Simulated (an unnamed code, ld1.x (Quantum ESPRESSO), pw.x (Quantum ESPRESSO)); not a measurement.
## Li (Z = 3): does the PAW potential hold in the solid?

Li, PAW, made with ld1.x (Quantum ESPRESSO) 7.5 (LDA (PW92), scalar-relativistic). Core none, reference 1s2 2s1 2p0. Waves: 1s (bound): rcut 1.05, rcutus 1.20 bohr; 2s (bound): rcut 1.05, rcutus 1.20 bohr; 2p (bound, empty): rcut 3.60, rcutus 4.60 bohr; 2p channel at 0.5 Ry: rcut 3.60, rcutus 4.60 bohr; 3d channel at 0.35 Ry: rcut 3.15, rcutus 3.70 bohr. Local part: all-electron potential smoothed inside 2.50 bohr (lloc = -1). Core correction: none. Augmentation charge: PSQ, inside the norm-conserving radii.

Atomic tests: cutoffs needed: 45 Ry and 70 Ry (the cutoffs (Ry, on a coarse ladder) from which the occupation-weighted sum of valence levels, in a spherical-Bessel basis at the reference potential, stays within 10 and 1 mRy of its value at 400 Ry); ghost test: no extra level below or beside the all-electron valence levels (s, p, d, f tested) (spherical-Bessel basis up to 400 Ry, 20 bohr box); configuration tests: test run stopped at test 3 of 6 (negative rho), 1 before it not solved.

Crystal test: bcc Li in pw.x 7.5, no spin, 14³ k-points, Fermi–Dirac smearing 0.01 Ry, cutoffs 85/680 Ry. The reference is all-electron LAPW (unnamed code) with the same functional, mesh and smearing; V0 and B0 come from Birch–Murnaghan fits to the pressures at five volumes. Errors are pseudo minus all-electron; Δ is the rms difference of the E(V) curves that follow from these fits, minima aligned, over ±6 % about the mean V0. Mesh and smearing are coarse, so the numbers serve the comparison and aren't converged zero-temperature values; the lattice is a test structure that the element need not adopt.

```csv
V (Å³/atom),P all-electron (GPa),P pseudo (GPa)
18.133,0.82,-1963.07
18.610,0.38,-1320.37
19.087,-0.02,-855.52
19.564,-0.37,-598.63
20.041,-0.69,-540.44
```

All-electron: a0 = 3.366 Å (V0 = 19.06 Å³/atom), B0 = 15.0 GPa.

Pseudopotential: converged, but broken (pressure over 100 GPa off). The pressure does not cross zero within the volumes sampled, so no fit is given. The largest radius (4.60 bohr) exceeds half the bond length (2.76 bohr), so the spheres overlap, which is one possible source of error among others. The pseudo pressure rises with volume over the whole range, a mechanical instability. Atomic configuration tests: test run stopped at test 3 of 6 (negative rho), 1 before it not solved. A pressure error of this size marks a broken potential; the numbers have no physical meaning.

**Question.** At the middle volume, how do free energy and pressure move when the wave cutoff is lowered (ecutrho held at 680 Ry)?

**Answer.**

```csv
cutoff (Ry),shift of F (meV/atom),shift of P (GPa)
38,+28581.5,-561.68
51,+8557.0,-184.61
68,+1586.3,-52.91
```

The run at the middle volume (104 k-points, 23 iterations) took about 36 s on one core of a shared host (Intel(R) Xeon(R) 6975P-C, 192 threads, 1512 GiB, load 100).
